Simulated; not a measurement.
**Computed properties of In₂O₃ (β-Ga2O3 sites, C2/m)**

All numbers come from a PAW code. Simulation only: non-magnetic, and no claim that this is the phase found in nature.

Structure: In₂O₃ on the sites of β-Ga2O3 (relaxed group C2/m), at its r2SCAN minimum. Around In lie 6 O at 2.06–2.30 Å; around In lie 6 O at 2.07–2.51 Å; around O lie 3 In at 2.06–2.07 Å; around O lie 4 In at 2.12–2.25 Å; around O lie 5 In at 2.12–2.51 Å.

Space group C2/m (No. 12). a = 12.125 Å, b = 3.305 Å, c = 6.862 Å, α = 90.00°, β = 106.33°, γ = 90.00°
```
atom  site  symmetry       x       y       z
  In    4i         m  0.8512  0.5000  0.6730
  In    4i         m  0.8669  0.0000  0.1755
   O    4i         m  0.5269  0.0000  0.7969
   O    4i         m  0.8400  0.0000  0.4674
   O    4i         m  0.7069  0.5000  0.1443
```

Band edges at fixed r2SCAN geometry:
```csv
level,k mesh,gap (eV),kind,edges,least direct gap (eV)
PBE,8×8×4,0.99,indirect,M₂ → Γ,1.04
PBE+SOC,8×8×4,0.99,indirect,"(-1/2, -1/2, 0.490) → Γ",1.04
r2SCAN,8×8×4,1.56,indirect,M₂ → Γ,1.62
HSE06,4×4×2,2.52,indirect,M₂ → Γ,2.59
PBE0,4×4×2,3.22,indirect,M₂ → Γ,3.29
```
PBE, PBE+SOC: smearing of 0.02 eV; the others have fixed occupations.
Wave cutoffs: 420 eV, 500 eV (r2SCAN).
Points off the special ones are mesh points or PBE's searched band edges, reused at the other levels.

The HSE06 gap is indirect, 2.52 eV (M₂ to Γ), below the direct gap of 2.59 eV at Γ. Spin-orbit coupling changes the PBE gap by 0.00 eV, to 0.99 eV.

r2SCAN covers 37 % of the step from PBE to HSE06. Spin-orbit coupling moves the least or the direct gap by up to 0.01 eV, so it can be left out where a tenth of an eV counts. All these functionals give a gap of the same kind, indirect.

On the PBEsol cell (a = 12.115 Å, b = 3.310 Å, c = 6.855 Å, β = 106.3°), with PBEsol: The zone-centre optical frequencies run from 44 to 625 cm⁻¹, none imaginary (the rest of the zone wasn't tested). With the long-range field the highest mode reaches 669 cm⁻¹. By the program's warning the force constants, and with them frequencies and ε⁰, aren't converged on this mesh. The clamped-ion dielectric constant comes out as a tensor with principal values 5.17, 5.25, 5.36. With the ions relaxed, ε⁰ is a tensor with principal values 12.6, 18.6, 21.0. Born charges, averaged over directions: In +3.29 to +3.36, O -2.36 to -2.12 e. The program notes that the ground state's band table doesn't vouch for all the bands that the response reads.

Only the levels marked +SOC include spin-orbit coupling.

The meshes of the hybrids are coarse, so their gaps aren't converged to the digits shown.

Cost: 9 timed runs behind this took 17 s to 3.9 min of wall time each (median 90 s), on 2 threads of AMD EPYC 7R13 (Zen 3), plus one NVIDIA H100 GPU for 4 of the runs. For example: PBE band structure (10 atoms), 17 s on 2 threads; r2SCAN single point (10 atoms), 26 s on 2 threads; HSE06 single point (10 atoms), 90 s on one NVIDIA H100 GPU, with 2 threads; PBE relaxation (10 atoms), 2.8 min on 2 threads; PBEsol phonon run, 3.1 min on one NVIDIA H100 GPU, with 2 threads; r2SCAN relaxation (10 atoms), 3.9 min on 2 threads. Launch command of the longest: `dft run input.yaml --threads 2 --pin off --max-ram 20275MiB --backend cpu --events-out ev --progress --plain --runs-dir out`. Each time covers all that its run computed. The hosts were shared, and the program was a development build.
